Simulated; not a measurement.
# ZnCdSe2: the cell at several levels of theory, part 2 of 2

The system is ZnCdSe2 as one 4-atom ordering (P3m1) on the wurtzite lattice, a generated structure that needn't be the ground state.

Plane waves. Earlier steps stand in the parts before.

## 3. r2SCAN: cell and atoms

It starts from the cell of step 2.

The input, input.yaml:

```yaml
crystal:
  lattice:
    - [4.2046191413, 0.0, 0.0]
    - [-2.1023095706, 3.6413069896, 0.0]
    - [0.0, 0.0, 6.9458092036]
  atoms:
    - { symbol: Zn, position: [0.3333333333, 0.6666666667, -0.0010716328] }
    - { symbol: Cd, position: [0.6666666667, 0.3333333333, 0.5050078404] }
    - { symbol: Se, position: [0.3333333333, 0.6666666667, 0.3561380598] }
    - { symbol: Se, position: [0.6666666667, 0.3333333333, 0.8899257326] }
kpoints:
  mp_grid: { grid: [6, 6, 4] }
hamiltonian:
  xc: r2scan
scf:
  occupations: { method: fermi_dirac, width: 0.02 }
relax:
  f_tol: 0.005
  cell: {}
```

Command:

```
> dft run input.yaml --threads 2 --pin off --max-ram 2211MiB --backend cpu --events-out ev --progress --plain --runs-dir out
```

What it wrote:

```text
Warning: RAYON_NUM_THREADS=2 ignored (pool sized by the plan → 2); use --threads N
Engine: dft, aarch64-unknown-linux-gnu
Pseudopotentials: kind: paw
Pseudopotential: Zn, paw, valence charge 12, recommended cutoff 500 eV (meta_gga), Zn.paw
Pseudopotential: Cd, paw, valence charge 20, recommended cutoff 500 eV (meta_gga), Cd.paw
Pseudopotential: Se, paw, valence charge 16, recommended cutoff 500 eV (meta_gga), Se.paw
Functional definition: r2SCAN
  parameter k0 = 0.174
  parameter k1 = 0.065
  parameter a1 = 4.9479
  exchange = r2scan_x(k0 = k0, k1 = k1, a1 = a1)
  correlation = r2scan_c
Crystal: 4 atoms, lattice volume = 106.342 Å³
Basis set: ecut = 500 eV, 2719 PW (Γ), exchange–correlation on 128×128×216 points (64 copies of the dense FFT grid, shifted against one another)
Bands: 39, of which v1, the nominal top of the filled ones, is band 32 counted from 1 (31 counted from 0)
Symmetry: 6 space group operations
Space group: P3m1 (ITA 156), of the structure as read, at distance tolerance 4.7e-5 Å
k-points: 24 of 144 (time reversal used)
Non-local potential: Zn, projectors of the file, l = 0: 2, l = 1: 2, l = 2: 3, l = 3: 1
Non-local potential: Cd, projectors of the file, l = 0: 3, l = 1: 2, l = 2: 2, l = 3: 1
Non-local potential: Se, projectors of the file, l = 0: 2, l = 1: 2, l = 2: 3, l = 3: 1
PAW form: soft (Blöchl's): semilocal exchange-correlation on the pseudo side does not see the compensation charge
PAW frozen core: Zn, regenerated for the run's functional (the file was generated under x = pbe(κ = 0.804, μ = 0.2195149727645171), c = pbe(β = 0.06672455060314922))
PAW frozen core: Cd, regenerated for the run's functional (the file was generated under x = pbe(κ = 0.804, μ = 0.2195149727645171), c = pbe(β = 0.06672455060314922))
PAW frozen core: Se, regenerated for the run's functional (the file was generated under x = pbe(κ = 0.804, μ = 0.2195149727645171), c = pbe(β = 0.06672455060314922))
PAW one-centre angular grid: Zn, 590 points (default); XC on 261 of its mesh's 2673 points in the sphere
PAW one-centre angular grid: Cd, 590 points (default); XC on 160 Gauss nodes
PAW one-centre angular grid: Se, 590 points (default); XC on 160 Gauss nodes
Initial density: superposition of atomic densities (neutral atoms: chi_scale 0, normalization atom), corrected by the library's trained network
Initial wavefunctions: pseudopotential atomic-orbital guess
Functional: x = r2scan, c = r2scan; τ floored in thin density (d = 2e-4 eV/Å³)
SCF iter   1: F=—  HF=-22553.190208 eV  |F-HF|=—  |Δ(HF+E_count)|=         —  Δρ=1.02e-2  dr2=5.53e-2  dr2_τ=1.97e-2  ethr=1.77e-3  ⟨swp⟩=6.5  Hψ=3647  notcnv=0
preconditioner: auto → Resta (q_TF=auto, 2.507 Å⁻¹)  ε∞=4.1  [insulator: Δε(μ)=1.139 eV  Ē_g=12.181 eV  σ=0.020 eV  W_gap=1.00  n_scr=34 (ndim 8)  ℏωp=21.6 eV  f_vac=0.173  D(μ)=0.00/eV (n_scr^D=0)  ε∞_Penn≈4.1]
SCF iter   2: F=—  HF=-22553.192363 eV  |F-HF|=—  |Δ(HF+E_count)|=   2.15e-3  Δρ=2.54e-3  dr2=4.93e-3  dr2_τ=6.95e-4  ethr=8.64e-5  ⟨swp⟩=2.2  Hψ=1607  notcnv=0  defer=48
SCF iter   3: F=—  HF=-22553.191904 eV  |F-HF|=—  |Δ(HF+E_count)|=   4.59e-4  Δρ=2.45e-3  dr2=3.44e-3  dr2_τ=1.62e-4  ethr=7.70e-6  ⟨swp⟩=2.0  Hψ=1356  notcnv=0  defer=24
automatic band count: iteration 3 solves 38 bands in place of 39: the levels show a gap, and the empty bands left out lie too high to hold charge; the band table lists the bands solved (type scf.n_extra_bands for more)
SCF iter   4: F=—  HF=-22553.192101 eV  |F-HF|=—  |Δ(HF+E_count)|=   1.97e-4  Δρ=3.29e-4  dr2=1.38e-4  dr2_τ=4.91e-6  ethr=5.38e-6  ⟨swp⟩=2.0  Hψ=1272  notcnv=0  defer=24
SCF iter   5: F=—  HF=-22553.192167 eV  |F-HF|=—  |Δ(HF+E_count)|=   6.63e-5  Δρ=1.70e-4  dr2=3.22e-5  dr2_τ=8.23e-7  ethr=2.16e-7  ⟨swp⟩=2.0  Hψ=1516  notcnv=0  defer=24
SCF iter   6: F=—  HF=-22553.192193 eV  |F-HF|=—  |Δ(HF+E_count)|=   2.57e-5  Δρ=3.80e-5  dr2=1.90e-6  dr2_τ=1.08e-7  ethr=5.03e-8  ⟨swp⟩=2.0  Hψ=1320  notcnv=0  defer=24
SCF iter   7: F=—  HF=-22553.192194 eV  |F-HF|=—  |Δ(HF+E_count)|=   7.39e-7  Δρ=1.86e-5  dr2=2.95e-7  dr2_τ=1.01e-8  ethr=2.96e-9  ⟨swp⟩=2.0  Hψ=1589  notcnv=0  defer=24
SCF iter   8: F=-22553.192194 eV  HF=-22553.192194 eV  |F-HF|=8.11e-10  |Δ(HF+E_count)|=   2.56e-7  Δρ=6.44e-6  dr2=4.83e-8  dr2_τ=7.50e-10  ethr=1.56e-10  ⟨swp⟩=4.0  Hψ=3312  notcnv=0
SCF 1 converged in 8 iterations: F = -22553.192194 eV  dr2 = 4.83e-8
relax step   1: F+E_penalty+E_count = -22553.19219396 eV  Δ(F+E_penalty+E_count) = +0.000e0 eV  max|allowed force component| = 3.931e-2 eV/Å  Δτ_max = 0.0000 Å  P = -1.753 GPa  Ω = 106.342 Å³  (8 SCF iters, dr2 threshold 1.00e-7 eV, accepted)
Crystal: 4 atoms, lattice volume = 102.352 Å³
Basis set: ecut = 500 eV, 2587 PW (Γ), exchange–correlation on 128×128×216 points (64 copies of the dense FFT grid, shifted against one another)
Initial density: handed on by an earlier stage of this run
Initial wavefunctions: those handed on with the density
iter 1 solved again at ethr=8.89e-6 eV; its pass at ethr=3.10e-3 eV (dr2=5.69e-3 eV) is discarded
SCF iter   1: F=—  HF=-22553.149572 eV  |F-HF|=—  |Δ(HF+E_count)|=         —  Δρ=1.85e-3  dr2=5.64e-3  dr2_τ=4.15e-2  ethr=8.89e-6  ⟨swp⟩=1.9  Hψ=4350  notcnv=0
automatic band count: iteration 1 solves 37 bands in place of 39: the levels show a gap, and the empty bands left out lie too high to hold charge; the band table lists the bands solved (type scf.n_extra_bands for more)
preconditioner: auto → Resta (q_TF=auto, 2.523 Å⁻¹)  ε∞=4.7  [insulator: Δε(μ)=1.201 eV  Ē_g=11.482 eV  σ=0.020 eV  W_gap=1.00  n_scr=22 (ndim 8)  ℏωp=22.0 eV  f_vac=0.156  D(μ)=0.00/eV (n_scr^D=0)  ε∞_Penn≈4.7]
SCF iter   2: F=—  HF=-22553.210693 eV  |F-HF|=—  |Δ(HF+E_count)|=   6.11e-2  Δρ=8.69e-4  dr2=9.59e-4  dr2_τ=6.96e-5  ethr=8.82e-6  ⟨swp⟩=3.0  Hψ=1892  notcnv=0
SCF iter   3: F=—  HF=-22553.210566 eV  |F-HF|=—  |Δ(HF+E_count)|=   1.28e-4  Δρ=4.94e-4  dr2=3.24e-4  dr2_τ=6.93e-6  ethr=1.50e-6  ⟨swp⟩=2.7  Hψ=1637  notcnv=0
SCF iter   4: F=—  HF=-22553.210541 eV  |F-HF|=—  |Δ(HF+E_count)|=   2.49e-5  Δρ=2.07e-4  dr2=4.35e-5  dr2_τ=8.41e-7  ethr=5.06e-7  ⟨swp⟩=2.0  Hψ=1176  notcnv=0
SCF iter   5: F=—  HF=-22553.210541 eV  |F-HF|=—  |Δ(HF+E_count)|=   3.95e-7  Δρ=9.27e-5  dr2=8.81e-6  dr2_τ=3.24e-7  ethr=6.80e-8  ⟨swp⟩=2.0  Hψ=1279  notcnv=0
SCF iter   6: F=—  HF=-22553.210540 eV  |F-HF|=—  |Δ(HF+E_count)|=   1.65e-6  Δρ=6.01e-5  dr2=2.60e-6  dr2_τ=7.29e-8  ethr=1.38e-8  ⟨swp⟩=2.0  Hψ=1150  notcnv=0
SCF iter   7: F=-22553.210541 eV  HF=-22553.210540 eV  |F-HF|=8.52e-8  |Δ(HF+E_count)|=   9.05e-7  Δρ=1.73e-5  dr2=3.00e-7  dr2_τ=4.60e-9  ethr=6.25e-10  ⟨swp⟩=3.2  Hψ=3415  notcnv=0
SCF 2 converged in 7 iterations: F = -22553.210541 eV  dr2 = 3.00e-7
relax step   2: F+E_penalty+E_count = -22553.21054055 eV  Δ(F+E_penalty+E_count) = -1.835e-2 eV  max|allowed force component| = 1.422e-1 eV/Å  Δτ_max = 0.0072 Å  P = +0.340 GPa  Ω = 102.352 Å³  energy of the carried Pulay correction = +7.866e-4 eV  (7 SCF iters, dr2 threshold 4.00e-7 eV, accepted)
Crystal: 4 atoms, lattice volume = 102.833 Å³
Basis set: ecut = 500 eV, 2599 PW (Γ), exchange–correlation on 128×128×216 points (64 copies of the dense FFT grid, shifted against one another)
iter 1 solved again at ethr=2.45e-6 eV; its pass at ethr=3.10e-3 eV (dr2=1.57e-3 eV) is discarded
SCF iter   1: F=—  HF=-22553.210099 eV  |F-HF|=—  |Δ(HF+E_count)|=         —  Δρ=1.22e-3  dr2=1.54e-3  dr2_τ=4.17e-3  ethr=2.45e-6  ⟨swp⟩=2.0  Hψ=4119  notcnv=0
automatic band count: iteration 1 solves 37 bands in place of 39: the levels show a gap, and the empty bands left out lie too high to hold charge; the band table lists the bands solved (type scf.n_extra_bands for more)
preconditioner: auto → Resta (q_TF=auto, 2.521 Å⁻¹)  ε∞=4.7  [insulator: Δε(μ)=1.245 eV  Ē_g=11.423 eV  σ=0.020 eV  W_gap=1.00  n_scr=22 (ndim 8)  ℏωp=22.0 eV  f_vac=0.162  D(μ)=0.00/eV (n_scr^D=0)  ε∞_Penn≈4.7]
SCF iter   2: F=—  HF=-22553.212508 eV  |F-HF|=—  |Δ(HF+E_count)|=   2.41e-3  Δρ=5.59e-4  dr2=2.22e-4  dr2_τ=5.62e-6  ethr=2.41e-6  ⟨swp⟩=2.1  Hψ=1530  notcnv=0
SCF iter   3: F=—  HF=-22553.212499 eV  |F-HF|=—  |Δ(HF+E_count)|=   8.32e-6  Δρ=1.76e-4  dr2=2.28e-5  dr2_τ=1.33e-6  ethr=3.47e-7  ⟨swp⟩=2.0  Hψ=1597  notcnv=0
SCF iter   4: F=—  HF=-22553.212509 eV  |F-HF|=—  |Δ(HF+E_count)|=   1.01e-5  Δρ=8.68e-5  dr2=6.61e-6  dr2_τ=1.47e-7  ethr=3.56e-8  ⟨swp⟩=2.0  Hψ=1440  notcnv=0
SCF iter   5: F=—  HF=-22553.212511 eV  |F-HF|=—  |Δ(HF+E_count)|=   1.69e-6  Δρ=3.48e-5  dr2=1.51e-6  dr2_τ=4.87e-8  ethr=1.03e-8  ⟨swp⟩=2.0  Hψ=1152  notcnv=0
SCF iter   6: F=-22553.212511 eV  HF=-22553.212511 eV  |F-HF|=2.96e-8  |Δ(HF+E_count)|=   3.15e-7  Δρ=1.17e-5  dr2=2.19e-7  dr2_τ=2.52e-9  ethr=6.25e-10  ⟨swp⟩=4.0  Hψ=3278  notcnv=0
SCF 3 converged in 6 iterations: F = -22553.212511 eV  dr2 = 2.19e-7
relax step   3: F+E_penalty+E_count = -22553.21251142 eV  Δ(F+E_penalty+E_count) = -1.971e-3 eV  max|allowed force component| = 4.152e-2 eV/Å  Δτ_max = 0.0170 Å  P = +0.001 GPa  Ω = 102.833 Å³  energy of the carried Pulay correction = +6.902e-4 eV  (6 SCF iters, dr2 threshold 4.00e-7 eV, accepted)
Crystal: 4 atoms, lattice volume = 102.864 Å³
iter 1 solved again at ethr=1.29e-7 eV; its pass at ethr=3.10e-3 eV (dr2=8.24e-5 eV) is discarded
SCF iter   1: F=—  HF=-22553.212591 eV  |F-HF|=—  |Δ(HF+E_count)|=         —  Δρ=2.78e-4  dr2=7.68e-5  dr2_τ=9.08e-5  ethr=1.29e-7  ⟨swp⟩=2.0  Hψ=3591  notcnv=0
automatic band count: iteration 1 solves 37 bands in place of 39: the levels show a gap, and the empty bands left out lie too high to hold charge; the band table lists the bands solved (type scf.n_extra_bands for more)
preconditioner: auto → Resta (q_TF=auto, 2.521 Å⁻¹)  ε∞=4.7  [insulator: Δε(μ)=1.236 eV  Ē_g=11.428 eV  σ=0.020 eV  W_gap=1.00  n_scr=22 (ndim 8)  ℏωp=22.0 eV  f_vac=0.162  D(μ)=0.00/eV (n_scr^D=0)  ε∞_Penn≈4.7]
SCF iter   2: F=—  HF=-22553.212637 eV  |F-HF|=—  |Δ(HF+E_count)|=   4.60e-5  Δρ=1.31e-4  dr2=1.16e-5  dr2_τ=1.21e-7  ethr=1.20e-7  ⟨swp⟩=2.0  Hψ=1320  notcnv=0
SCF iter   3: F=—  HF=-22553.212637 eV  |F-HF|=—  |Δ(HF+E_count)|=   2.93e-7  Δρ=3.47e-5  dr2=8.14e-7  dr2_τ=1.96e-8  ethr=1.82e-8  ⟨swp⟩=2.0  Hψ=1560  notcnv=0
SCF iter   4: F=—  HF=-22553.212637 eV  |F-HF|=—  |Δ(HF+E_count)|=   4.98e-7  Δρ=1.93e-5  dr2=3.08e-7  dr2_τ=4.51e-9  ethr=1.68e-10  ⟨swp⟩=5.0  Hψ=3517  notcnv=0
SCF iter   5: F=-22553.212637 eV  HF=-22553.212637 eV  |F-HF|=8.37e-11  |Δ(HF+E_count)|=   1.53e-8  Δρ=6.40e-6  dr2=5.53e-8  dr2_τ=8.69e-10  ethr=1.68e-10  ⟨swp⟩=3.0  Hψ=3444  notcnv=0
SCF 4 converged in 5 iterations: F = -22553.212637 eV  dr2 = 5.53e-8
relax step   4: F+E_penalty+E_count = -22553.21263739 eV  Δ(F+E_penalty+E_count) = -1.260e-4 eV  max|allowed force component| = 4.533e-3 eV/Å  Δτ_max = 0.0043 Å  P = -0.008 GPa  Ω = 102.864 Å³  energy of the carried Pulay correction = +6.840e-4 eV  (5 SCF iters, dr2 threshold 1.08e-7 eV, accepted)
Initial wavefunctions: pseudopotential atomic-orbital guess (no wavefunctions were taken with the density)
iter 1 solved again at ethr=7.34e-8 eV; its pass at ethr=3.10e-3 eV (dr2=4.70e-5 eV) is discarded
SCF iter   1: F=—  HF=-22553.212034 eV  |F-HF|=—  |Δ(HF+E_count)|=         —  Δρ=4.35e-5  dr2=3.88e-7  dr2_τ=2.35e-6  ethr=7.34e-8  ⟨swp⟩=3.0  Hψ=6415  notcnv=0
preconditioner: auto → Resta (q_TF=auto, 2.521 Å⁻¹)  ε∞=4.2  [insulator: Δε(μ)=1.236 eV  Ē_g=12.220 eV  σ=0.020 eV  W_gap=1.00  n_scr=22 (ndim 8)  ℏωp=22.0 eV  f_vac=0.162  D(μ)=0.00/eV (n_scr^D=0)  ε∞_Penn≈4.2]
SCF iter   2: F=—  HF=-22553.212028 eV  |F-HF|=—  |Δ(HF+E_count)|=   5.91e-6  Δρ=2.88e-5  dr2=2.91e-7  dr2_τ=5.64e-8  ethr=6.06e-10  ⟨swp⟩=2.0  Hψ=1641  notcnv=0
SCF iter   3: F=—  HF=-22553.212028 eV  |F-HF|=—  |Δ(HF+E_count)|=   1.62e-7  Δρ=8.41e-6  dr2=3.23e-8  dr2_τ=3.91e-9  ethr=4.55e-10  ⟨swp⟩=2.0  Hψ=1185  notcnv=0
SCF iter   4: F=—  HF=-22553.212028 eV  |F-HF|=—  |Δ(HF+E_count)|=   4.19e-8  Δρ=1.27e-6  dr2=2.26e-9  dr2_τ=8.69e-11  ethr=5.05e-11  ⟨swp⟩=2.0  Hψ=1225  notcnv=0
SCF iter   5: F=—  HF=-22553.212028 eV  |F-HF|=—  |Δ(HF+E_count)|=   2.57e-9  Δρ=7.24e-7  dr2=4.92e-10  dr2_τ=2.75e-11  ethr=3.54e-12  ⟨swp⟩=2.0  Hψ=1320  notcnv=0
SCF iter   6: F=—  HF=-22553.212028 eV  |F-HF|=—  |Δ(HF+E_count)|=  1.75e-10  Δρ=1.79e-7  dr2=4.98e-11  dr2_τ=2.29e-12  ethr=1.00e-12  ⟨swp⟩=2.3  Hψ=1544  notcnv=0
SCF iter   7: F=-22553.212028 eV  HF=-22553.212028 eV  |F-HF|=1.46e-11  |Δ(HF+E_count)|=  3.64e-11  Δρ=6.93e-8  dr2=7.04e-12  dr2_τ=3.57e-13  ethr=1.00e-12  ⟨swp⟩=4.0  Hψ=3294  notcnv=0
SCF 5 converged in 7 iterations: F = -22553.212028 eV  dr2 = 7.04e-12
relax step   5: F+E_penalty+E_count = -22553.21202833 eV  Δ(F+E_penalty+E_count) = +6.091e-4 eV  max|allowed force component| = 4.584e-3 eV/Å  Δτ_max = 0.0000 Å  P = -0.014 GPa  Ω = 102.864 Å³  stress off target by 2.22e-2 GPa  SCF on the basis re-selected at this cell (its energy is not comparable with the rows above)  (7 SCF iters)
basis re-selected at this cell: Δ(F+E_penalty+E_count) = +6.091e-4 eV, ΔP = -0.006 GPa vs the last step (what re-selecting the basis moved, of the pressure what is left beyond the Pulay correction that the steps carried, after the strain that the cell walked since its last selection, with what the two solves' SCF thresholds leave and, on support functions, any second-order correction that the steps lacked; it is no measure of the basis error at this ecutwfc). This SCF's stress stands 2.22e-2 GPa from its target on what of the cell is left free (relax.cell.stress_tol is 5.00e-2 GPa) and its largest allowed force component is 4.58e-3 eV/Å (relax.f_tol is 5.00e-3 eV/Å): within both
SCF converged after 7 iterations
Free energy (F): -22553.212028 eV
Harris-Foulkes:  -22553.212028 eV  (|F-HF|=1.46e-11)
Internal energy: -22553.212028 eV  (E = F + TS)
E sigma→0 (E₀):  -22553.212028 eV
Fermi energy:    7.444557 eV
--- Per-component energies (eV) ---
  E_band       = -1334.925024
  E_kinetic    = 873.583133
  E_local      = -10872.847264  (includes V_loc(G=0)·N_el)
  E_nonlocal   = -537.238405
  E_hartree    = 5120.672836
  E_xc         = -488.551780
  E_vxc        = -510.488978  (∫ρ·V_xc dr)
  E_paw        = -9807.466200  (= ΣΔE_a)
  E_vpaw       = -559.836424  (= ΣTr[D̂ρ^β])
  E_aug_tail   = -0.000475  (compensation charges beyond the density's cutoff)
  E_vtau       = 30.557655  (kinetic-family band-sum trace: ∫τ·v_τ [+ j·A + Jᵃ·Aᵃ] dr)
  E_ewald      = -6837.086943
  E_core_change = -4.276930  (= ΣΔE_core)
  E_smearing   = -0.000000  (= −TS)
  E_closure    = -0.000000  (closes the sum)
  Σ components = -22553.212028   (vs F -22553.212028, Δ=0.00e0)
--- Forces (eV/Å), atoms counted from 1 ---
  atom   1  Zn    -0.00000000    -0.00000000     0.00458335
  atom   2  Cd     0.00000000     0.00000000     0.00331692
  atom   3  Se    -0.00000000    -0.00000000    -0.00438468
  atom   4  Se     0.00000000     0.00000000    -0.00351930
  max |Σ_I F_I| component: 3.71e-6 eV/Å
--- Stress (GPa, compression-positive) ---
       -0.010360      -0.000000       0.000000
        0.000000      -0.010360      -0.000000
       -0.000000      -0.000000      -0.022241
  P = ⅓ Tr σ = -0.0143 GPa (-0.143 kbar)
--- Relaxed structure (4 steps of the walk, 4 accepted, 1 SCFs on fresh bases) ---
  F+E_penalty+E_count = -22553.21202833 eV   max|allowed force component| = 4.584e-3 eV/Å   (the final SCF, on the basis selected at the relaxed cell)
  cell:  # Å, volume = 102.8636 Å³
    - [4.154343166435102, -2.852221306609866e-11, -4.402325277976838e-19]
    - [-2.07717158319285, 3.5977667181853437, 3.7261728494617924e-18]
    - [-7.272409320204213e-19, 6.687818459114619e-18, 6.882183821311062]
  atoms:
    - { symbol: Zn, position: [0.33333333333333337, 0.6666666666666666, -0.0011288015580877837] }
    - { symbol: Cd, position: [0.6666666666666667, 0.33333333333333337, 0.5058625955054586] }
    - { symbol: Se, position: [0.33333333333333337, 0.6666666666666666, 0.35492257466066945] }
    - { symbol: Se, position: [0.6666666666666667, 0.33333333333333337, 0.8903436313919596] }
```

Run time: 90 s. Hardware: 2 threads of Arm Neoverse N1, shared host; peak memory 0.62 GiB.

Ionic steps:

| step | energy change (meV/atom) | largest force (eV/Å) | pressure (GPa) | volume (Å³/atom) |
| --- | --- | --- | --- | --- |
| 1 | 0.0 | 0.0393 | -1.75 | 26.586 |
| 2 | -4.6 | 0.1422 | 0.34 | 25.588 |
| 3 | -5.1 | 0.0415 | 0.00 | 25.708 |
| 4 | -5.1 | 0.0045 | -0.01 | 25.716 |
| 5 | -5.0 | 0.0046 | -0.01 | 25.716 |

Step 5 solves the same cell on a plane-wave basis chosen anew, so the energy can jump there without a move.

The table lists every geometry solved, with passes on a fresh basis, whose energies don't compare exactly with the rows above.

```
                       before   after   change
                a (Å)   4.205   4.154  -1.20 %
                c (Å)   6.946   6.882  -0.92 %
     volume (Å³/atom)  26.586  25.716  -3.27 %
shortest distance (Å)   2.481   2.450  -1.24 %
          space group    P3m1    P3m1     same
```

## 4. The cells side by side

What follows sums up all 2 parts.

```
 level  a (Å)  c (Å)  volume (Å³/atom)  space group  SCF geometries
   PBE  4.205  6.946            26.586         P3m1               6
r2SCAN  4.154  6.882            25.716         P3m1               5
```

The first relaxation changed the volume by +17.3 % from the start. The volume runs from r2SCAN (least) to PBE (most), a spread of 3.4 %, or 1.1 % in length if all axes shared it alike.
